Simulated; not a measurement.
The calculation used DFT PBE, scalar-relativistic, plane waves, PAW. All cells share a 420 eV cutoff and Γ-centred k meshes spaced about 0.3 Å⁻¹ or finer (0.25 for metals, 2π included). No spin polarisation.

Temperature and zero-point effects are left out.

Two forms of BeCdO2 were relaxed alike.

A.

```yaml
crystal:
  lattice:
    - [5.06768, 0.00000, 0.00000]
    - [-2.53384, 4.38874, 0.00000]
    - [0.00000, 0.00000, 5.71249]
  atoms:
    - { symbol: Be, position: [0.43462, 0.00000, 0.33333] }
    - { symbol: Be, position: [0.56538, 0.56538, 0.00000] }
    - { symbol: Be, position: [0.00000, 0.43462, 0.66667] }
    - { symbol: Cd, position: [0.66471, 0.66471, 0.50000] }
    - { symbol: Cd, position: [0.33529, 0.00000, 0.83333] }
    - { symbol: Cd, position: [0.00000, 0.33529, 0.16667] }
    - { symbol: O, position: [0.42037, 0.29079, 0.21632] }
    - { symbol: O, position: [0.12959, 0.70921, 0.45035] }
    - { symbol: O, position: [0.87042, 0.57963, 0.88298] }
    - { symbol: O, position: [0.57963, 0.87042, 0.11702] }
    - { symbol: O, position: [0.29079, 0.42037, 0.78368] }
    - { symbol: O, position: [0.70921, 0.12959, 0.54965] }
```

B.

```yaml
crystal:
  lattice:
    - [5.28980, 0.00000, 0.00000]
    - [0.00000, 6.46332, 0.00000]
    - [0.00000, 0.00000, 5.07097]
  atoms:
    - { symbol: Be, position: [0.43713, 0.62503, 0.50309] }
    - { symbol: Be, position: [0.93713, 0.87497, 0.50309] }
    - { symbol: Be, position: [0.56287, 0.37498, 0.00309] }
    - { symbol: Be, position: [0.06287, 0.12502, 0.00309] }
    - { symbol: Cd, position: [0.90901, 0.37781, 0.49673] }
    - { symbol: Cd, position: [0.59099, 0.87781, 0.99674] }
    - { symbol: Cd, position: [0.40901, 0.12219, 0.49673] }
    - { symbol: Cd, position: [0.09099, 0.62219, 0.99674] }
    - { symbol: O, position: [0.12626, 0.67150, 0.43410] }
    - { symbol: O, position: [0.52859, 0.42426, 0.32407] }
    - { symbol: O, position: [0.62626, 0.82850, 0.43410] }
    - { symbol: O, position: [0.02859, 0.07574, 0.32407] }
    - { symbol: O, position: [0.87374, 0.32850, 0.93410] }
    - { symbol: O, position: [0.47141, 0.57574, 0.82407] }
    - { symbol: O, position: [0.37374, 0.17150, 0.93410] }
    - { symbol: O, position: [0.97141, 0.92426, 0.82407] }
```

Question: Which is lower in energy, and by how much?

Answer: B is lower, by 49 meV/atom. A has space group P3_121 (No. 152), 10.6 Å³/atom and a gap of 1.45 eV on its mesh; B has Be and Cd ordered on wurtzite sites, space group Pna2_1 (No. 33), 10.8 Å³/atom and a gap of 1.41 eV. Counting O atoms around Be and Cd (those within 1.25 times the shortest such distance or 1.15 times the sum of covalent radii; a plus sign parts nearer from farther groups), A has Be 4, Cd 4+2 and B has Be 4, Cd 4. In A, Be has 4 O at 1.65–1.73 Å; Cd has 4 O at 2.27–2.32 Å and 2 O at 2.55 Å; O is surrounded by 2 Be at 1.65–1.73 Å, 2 Cd at 2.27–2.32 Å and 1 Cd at 2.55 Å. In B, Be is surrounded by 4 O at 1.66–1.71 Å; around Cd lie 4 O at 2.21–2.25 Å; around O on its first site lie 2 Be at 1.69–1.71 Å and 2 Cd at 2.24–2.25 Å; 1 more site not described. Both come from trial cells of a structure search.

Kohn–Sham gaps at this level usually fall short of measured ones. With atoms moved at random, A and B came back.

Timing: of two of the runs behind this (PBE cell relaxation; inputs of 12 to 16 atoms), the shorter needed 2 min of wall time and the longer 6.9 min, on one thread of Intel Xeon at 2.7 GHz. Launch command: `dft run input.yaml --threads 1 --pin off --max-ram 2560MiB --backend cpu --events-out ev --progress --plain --runs-dir out`. The hosts were shared, so the times are rough. The program was a development build.
